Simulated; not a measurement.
SO₃: ¹⁷O nuclear quadrupole resonance

Cell: a COD entry whose atoms were relaxed with PBE, the cell held.

```cif
data_SO3
_symmetry_space_group_name_H-M 'P2_1/c'
_symmetry_Int_Tables_number 14
_cell_length_a 6.2000
_cell_length_b 4.0600
_cell_length_c 9.3100
_cell_angle_alpha 90.000
_cell_angle_beta 109.830
_cell_angle_gamma 90.000
loop_
_atom_site_label
_atom_site_type_symbol
_atom_site_symmetry_multiplicity
_atom_site_Wyckoff_symbol
_atom_site_fract_x
_atom_site_fract_y
_atom_site_fract_z
S S 4 e 0.1794 0.0343 0.2932
O5 O 4 e 0.0035 0.2843 0.1675
O9 O 4 e 0.2852 0.2029 0.4333
O13 O 4 e 0.2944 0.8654 0.2066
```

One atom of each set is listed.

The numbers come from a DFT calculation (r2SCAN, plane waves and PAW, scalar-relativistic, 500 eV cutoff, Γ-centred 4×5×3 k-points, Fermi–Dirac smearing 0.02 eV).

¹⁷O: I = 5/2, Q = -25.58 mb (year-2017 value). Static lattice, zero field.

Problem. Predict the zero-field ¹⁷O lines of each site.

Solution. For I = 5/2 and η = 0 the lines are 3|C_Q|/20 and twice that; η pulls their ratio below 2. At large η the states mix, and weaker lines appear at sums of the main ones; lines under 5 % of the strongest are left out.

```tsv
site	atoms	V_zz (10²¹ V/m²)	C_Q (MHz)	η	line frequencies (MHz)
O5	4	17.61	-10.9	0.71	2.36, 3.02, 5.39
O9	4	12.19	-7.54	0.12	1.15, 2.26
O13	4	12.20	-7.54	0.11	1.15, 2.26
```

At O9 and O13 V_zz points along its bond to S (within 2°) in each case. At O5 V_zz runs parallel to the line that joins its two neighbours (within 2°).

At this cell the principal stresses reach 5 GPa in size with r2SCAN, which can matter for small gradients. The largest force is 0.9 eV/Å, so the atoms aren't at the calculated equilibrium and relaxing them would move these values.

Timing: the run behind this (16 atoms in its input) took 57 s of wall time on one thread of Arm Neoverse V1, with a peak memory of 0.96 GiB. Launch command: `dft run input.yaml --threads 1 --pin off --max-ram 3072MiB --backend cpu --events-out ev --progress --plain --runs-dir out`. The host was shared with other jobs. The program was a development build.
